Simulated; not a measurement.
The calculation used an electronic-structure code, DFT PBE, scalar-relativistic, plane waves, PAW. All cells share a 420 eV cutoff and Γ-centred k meshes spaced at most about 0.3 Å⁻¹ (2π included). No spin polarisation.

Each guess is relaxed in cell and atoms at zero pressure, on a coarse mesh first where it starts far from rest and then on a converged one. The steps can't lower the symmetry of the start, but it can rise. Energies are static (0 K, no zero-point motion).

Two unrelaxed guesses for NaAg2I3:

A.

```cif
data_structure
_symmetry_space_group_name_H-M 'P-3m1'
_symmetry_Int_Tables_number 164
_cell_length_a 5.4902
_cell_length_b 5.4902
_cell_length_c 7.8079
_cell_angle_alpha 90.000
_cell_angle_beta 90.000
_cell_angle_gamma 120.000
_cell_volume 203.82
loop_
_atom_site_label
_atom_site_type_symbol
_atom_site_symmetry_multiplicity
_atom_site_Wyckoff_symbol
_atom_site_fract_x
_atom_site_fract_y
_atom_site_fract_z
_atom_site_occupancy
Na1 Na 1 b 0.00000 0.00000 0.50000 1
Ag1 Ag 2 d 0.33333 0.66667 0.26659 1
I1 I 3 f 0.50000 0.00000 0.50000 1
```

B.

```cif
data_structure
_symmetry_space_group_name_H-M 'R-3m:H'
_symmetry_Int_Tables_number 166
_cell_length_a 6.7427
_cell_length_b 6.7427
_cell_length_c 15.9743
_cell_angle_alpha 90.000
_cell_angle_beta 90.000
_cell_angle_gamma 120.000
_cell_volume 628.96
loop_
_atom_site_label
_atom_site_type_symbol
_atom_site_symmetry_multiplicity
_atom_site_Wyckoff_symbol
_atom_site_fract_x
_atom_site_fract_y
_atom_site_fract_z
_atom_site_occupancy
Na1 Na 3 a 0.00000 0.00000 0.00000 1
Ag1 Ag 6 c 0.33333 0.66667 0.29254 1
I1 I 9 d 0.83333 0.16667 0.16667 1
```

Task: Do they relax into the same structure? If not, which is lower?

Result: No. B ends lower, by 106 meV/atom. A: P-3m1 at 34.0 Å³/atom → P6/mmm at 37.5 Å³/atom; B: R-3m at 34.9 Å³/atom → R-3m at 53.2 Å³/atom. Counting I atoms around Ag and Na (those within 1.25 times the shortest such distance or 1.15 times the sum of covalent radii; the shortest distance is added where it is long for a bond), the end of A has Na 6 from 3.9 Å, Ag 6 and the end of B has Na 6, Ag 3. End of A. Conventional cell: a = 7.857 Å, c = 4.211 Å. Na is surrounded by 6 I at 3.93 Å and 2 Na at 4.21 Å; Ag is surrounded by 6 I at 3.09 Å; around I lie 4 Ag at 3.09 Å, 4 I at 3.93 Å and 2 Na at 3.93 Å. End of B. Conventional cell: a = 9.138 Å, c = 13.244 Å. Na has 2 Ag at 3.11 Å and 6 I at 3.44 Å; around Ag lie 3 I at 2.79 Å and 1 Na at 3.11 Å; around I lie 2 Ag at 2.79 Å and 2 Na at 3.44 Å.

Ends held by symmetry can be saddle points. These runs have no spin–orbit coupling, which can matter for I.
